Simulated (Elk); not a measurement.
**Band table of Ir (bcc type), speed of light × 2**

```yaml
crystal:
  lattice:
    - [-1.51285, 1.51285, 1.51285]
    - [1.51285, -1.51285, 1.51285]
    - [1.51285, 1.51285, -1.51285]
  atoms:
    - { symbol: Ir, position: [0.00000, 0.00000, 0.00000] }
```

This is a prototype cell at a chosen volume, and whether it is the ground state is a separate question.

All numbers are LDA results (with spin–orbit coupling) from Elk 11.2.3 (with local patches), with a Γ-centred 18×18×18 k mesh, Fermi–Dirac smearing of 0.082 eV, R·Kmax = 7.5, lmax = 8, sphere radii Ir 2.35 bohr, no spin polarisation. Methods: all-electron APW+lo with Dirac cores.

This run: bcc, speed of light scaled by 2.

The speed of light is scaled for the sake of the experiment; factors under 1 make relativity stronger than in nature.

Elk adds spin–orbit coupling in a second variation, which leaves splittings of heavy p states low (gaps of thallium halides came out 0.2 eV above those of Dirac's equation). Elk's basis wasn't converged run by run.

Path points, in fractions of the reciprocal vectors: Γ (0.000, 0.000, 0.000), H (0.500, -0.500, 0.500), N (0.000, 0.000, 0.500), P (0.250, 0.250, 0.250). The distance column jumps between branches of the path. Levels in eV from the Fermi level; bands 21 to 32, counted from the lowest band of the run. The gap is zero.

```
# k(1/Å) point b21 b22 b23 b24 b25 b26 b27 b28 b29 b30 b31 b32
0.000 Γ -8.50 -8.50 -4.00 -4.00 -4.00 -4.00 -3.81 -3.81 -0.67 -0.67 -0.67 -0.67
0.297 - -8.04 -8.04 -3.97 -3.97 -3.89 -3.89 -3.68 -3.68 -1.17 -1.17 -0.48 -0.48
0.593 - -6.83 -6.83 -3.86 -3.86 -3.74 -3.74 -3.12 -3.12 -2.43 -2.43 0.04 0.04
0.890 - -5.55 -5.55 -4.00 -4.00 -3.42 -3.42 -3.27 -3.27 -2.16 -2.16 0.91 0.91
1.187 - -5.44 -5.44 -5.28 -5.28 -2.51 -2.51 -2.35 -2.35 -0.99 -0.99 2.57 2.57
1.483 - -6.57 -6.57 -6.14 -6.14 -1.12 -1.12 -0.95 -0.95 0.26 0.26 5.12 5.12
1.780 - -7.28 -7.28 -7.13 -7.13 0.55 0.55 0.70 0.70 1.22 1.22 7.83 7.83
2.077 H -7.52 -7.52 -7.52 -7.52 1.47 1.47 1.47 1.47 1.73 1.73 8.82 8.82
2.370 - -7.26 -7.26 -7.17 -7.17 0.24 0.24 0.60 0.60 1.63 1.63 8.89 8.89
2.664 - -6.64 -6.64 -6.10 -6.10 -2.04 -2.04 -1.19 -1.19 1.81 1.81 7.92 7.92
2.958 - -6.44 -6.44 -4.40 -4.40 -4.06 -4.06 -1.99 -1.99 2.05 2.05 5.94 5.94
3.251 - -7.02 -7.02 -5.40 -5.40 -2.20 -2.20 -1.28 -1.28 2.24 2.24 3.34 3.34
3.545 N -7.35 -7.35 -5.86 -5.86 -0.71 -0.71 -0.10 -0.10 1.11 1.11 2.32 2.32
3.839 - -7.15 -7.15 -5.71 -5.71 -0.99 -0.99 -0.26 -0.26 -0.07 -0.07 1.43 1.43
4.132 - -6.76 -6.76 -5.27 -5.27 -2.66 -2.66 -1.10 -1.10 -0.51 -0.51 -0.35 -0.35
4.426 - -7.06 -7.06 -4.67 -4.67 -3.85 -3.85 -2.25 -2.25 -1.27 -1.27 -0.56 -0.56
4.720 - -8.06 -8.06 -4.17 -4.17 -3.94 -3.94 -3.49 -3.49 -0.95 -0.95 -0.65 -0.65
5.013 Γ -8.50 -8.50 -4.00 -4.00 -4.00 -4.00 -3.81 -3.81 -0.67 -0.67 -0.67 -0.67
5.313 - -8.04 -8.04 -4.14 -4.14 -4.06 -4.06 -3.37 -3.37 -0.81 -0.81 -0.78 -0.78
5.613 - -6.88 -6.88 -4.60 -4.60 -4.56 -4.56 -1.69 -1.69 -0.93 -0.93 -0.83 -0.83
5.913 - -5.50 -5.50 -5.15 -5.15 -5.14 -5.14 -0.77 -0.77 -0.64 -0.64 1.14 1.14
6.212 - -5.42 -5.42 -5.39 -5.39 -4.35 -4.35 -0.44 -0.44 -0.31 -0.31 4.62 4.62
6.512 - -5.25 -5.25 -5.21 -5.21 -3.99 -3.99 -0.13 -0.13 -0.04 -0.04 7.98 7.98
6.812 P -4.76 -4.76 -4.73 -4.73 -4.73 -4.73 0.01 0.01 0.01 0.01 9.44 9.44
7.111 - -5.81 -5.81 -4.28 -4.28 -4.25 -4.25 -0.17 -0.17 -0.05 -0.05 9.56 9.56
7.411 - -6.09 -6.09 -4.32 -4.32 -4.27 -4.27 -0.33 -0.33 -0.17 -0.17 9.82 9.82
7.711 - -5.16 -5.16 -5.14 -5.14 -5.06 -5.06 -0.06 -0.06 0.02 0.02 10.05 10.05
8.011 - -6.30 -6.30 -6.29 -6.29 -2.92 -2.92 0.57 0.57 0.60 0.60 9.95 9.95
8.310 - -7.19 -7.19 -7.19 -7.19 -0.11 -0.11 1.19 1.19 1.33 1.33 9.30 9.30
8.610 H -7.52 -7.52 -7.52 -7.52 1.47 1.47 1.47 1.47 1.73 1.73 8.82 8.82
10.409 P -4.76 -4.76 -4.73 -4.73 -4.73 -4.73 0.01 0.01 0.01 0.01 9.44 9.44
10.668 - -5.40 -5.40 -5.19 -5.19 -3.72 -3.72 -0.15 -0.15 0.00 0.00 9.12 9.12
10.928 - -6.17 -6.17 -5.73 -5.73 -2.29 -2.29 -0.41 -0.41 -0.04 -0.04 6.62 6.62
11.187 - -7.02 -7.02 -5.84 -5.84 -0.64 -0.64 -0.50 -0.50 -0.08 -0.08 4.15 4.15
11.447 N -7.35 -7.35 -5.86 -5.86 -0.71 -0.71 -0.10 -0.10 1.11 1.11 2.32 2.32
```

Run time: the Elk run behind this needed 2.8 min of wall time on one thread of Arm Neoverse V1. Command: `OMP_NUM_THREADS=1 elk`. The host was shared with other jobs.
